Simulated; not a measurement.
# Ca2CuBr2O2, a slab in vacuum

```xyz
7
Lattice="3.8305 0.0000 0.0000 -0.0184 -3.7957 0.0000 0.0000 0.0000 22.8291" Properties=species:S:1:pos:R:3 pbc="T T T"
Cu    0.8816   -0.7486   11.3914
O     0.7565   -2.6827   11.1812
O     2.6387   -0.8088   11.4064
Ca    2.6410   -2.9555   12.8153
Ca    2.8297   -2.8992   10.0586
Br    1.0037   -0.7822    8.5000
Br    0.6821   -0.6081   14.3291
```

The numbers come from plane-wave PAW DFT: r2SCAN, dipole correction along c, collinear spin, 500 eV, 5×5×1 (shifted by 0.5, 0, 0 steps) k points, fermi-dirac occupations (width 0.1 eV). Nothing was relaxed.

The state carries no moments; the state need not be the lowest.

Metal or insulator?

It is a metal, with about 0.98 states/eV a cell as the mean within 0.25 eV of the Fermi level, mostly Cu d (47 %), O p (29 %) and Br p (15 %).

What is the formation energy?

-1.94 eV an atom against the elements' usual phases (free molecules for gases, crystals otherwise, with no correction for O₂ or N₂), so it is bound against them; other compounds may still compete. Relaxing would lower it.

Which atom feels the largest force, and which way?

The largest is on Ca5: 4.48 eV/Å, components (-1.07, 1.31, -4.14). It makes 132° with the line to a nearest neighbour, O2 at 2.10 Å.

What do density and ELF say about some of the short contacts?

Cu–O at 1.76 Å: least valence density 1.04 e/Å³ and ELF 0.24 there. O–Ca at 2.10 Å: least valence density 0.51 e/Å³ and ELF 0.13 there. Br–Ca at 2.80 Å: least valence density 0.20 e/Å³ and ELF 0.10 there. Both are smooth PAW fields, read partly inside the augmentation spheres.

Origin: a slab in vacuum, so it need not be a known compound. Caveats: the exchange-correlation potential is rough where the density is thin; an odd electron count with no moments left, so an order that this cell can't hold may lie lower; the k mesh is coarse if the cell is a metal; atoms or cell far from equilibrium; stress is the mean over slab and vacuum.

Time and hardware: the run behind this (7 atoms in its input) took 2.5 min of wall time on one thread (processor not recorded). The program was a development build.
